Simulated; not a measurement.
**Al started on a Y site in rocksalt YN, 64 atoms, charge +1**

All numbers come from an electronic-structure code (PAW, plane waves, no spin–orbit coupling) at the single k point (¼, ¼, ¼) without its symmetry partners. The atoms were relaxed with PBEsol in a fixed cell; other functionals are single points on those atoms unless said otherwise. The valence top and gap of the host come from its small cell on a dense mesh, with the band extrema sought between the mesh points, lined up by the mean potential, PBEsol gap 0.07 eV, r²SCAN gap 0.54 eV. The charge correction uses an assumed dielectric constant of 20.

Cell: a = 9.713 Å, b = 9.713 Å, c = 9.713 Å, α = 90.00°, β = 90.00°, γ = 90.00°.

Nearest atoms after relaxation, from the placed atom (for vacancies from the middle of the vacant sites): N at 1.99 Å, N at 1.99 Å, N at 2.00 Å, N at 2.85 Å, N at 2.85 Å, N at 2.85 Å, Y at 3.08 Å, Y at 3.08 Å.

Chemical potentials μ are those of reference phases of the elements at zero temperature by the same functional (the usual solids, diamond for C, grey Sn, and the molecules H2, N2, O2, F2, Cl2, Br2 and S8).

```
functional  E(defect) − E(host) − Σ nμ + q·E_VBM (eV)  monopole (eV)  alignment (eV)  formation energy at E_F = VBM (eV)  moment (μB)             wall time, shared host
    PBEsol                                       3.67           0.11           -0.15                                3.63          1.0  18 s on NVIDIA GB300 (relaxation)
    r²SCAN                                       3.69           0.11           -0.16                                3.64          1.0              9.8 s on NVIDIA GB300
```

(1) How does the monopole term follow by hand for this cubic cell?

The charge may sit partly in a band of the host, at the cell's one k point and not at the band edge; then the formation energy is too high and the charge correction doesn't apply as it stands.

PBEsol tends to spread a hole over several anions where a hybrid would trap it on one, and single points on PBEsol atoms lack that distortion.

All elements are taken at their own reference at once; growth conditions shift these energies, within the limits that competing phases set.

One k point and a cell of this size can leave errors of several tenths of an eV in such numbers.

Results:

(1) q²·α·e²/(4πε₀)/(2εL) with the Madelung constant α = 2.837 and e²/4πε₀ = 14.40 eV·Å: 1 × 2.837 × 14.40 / (2 × 20 × 9.713) = 0.11 eV.
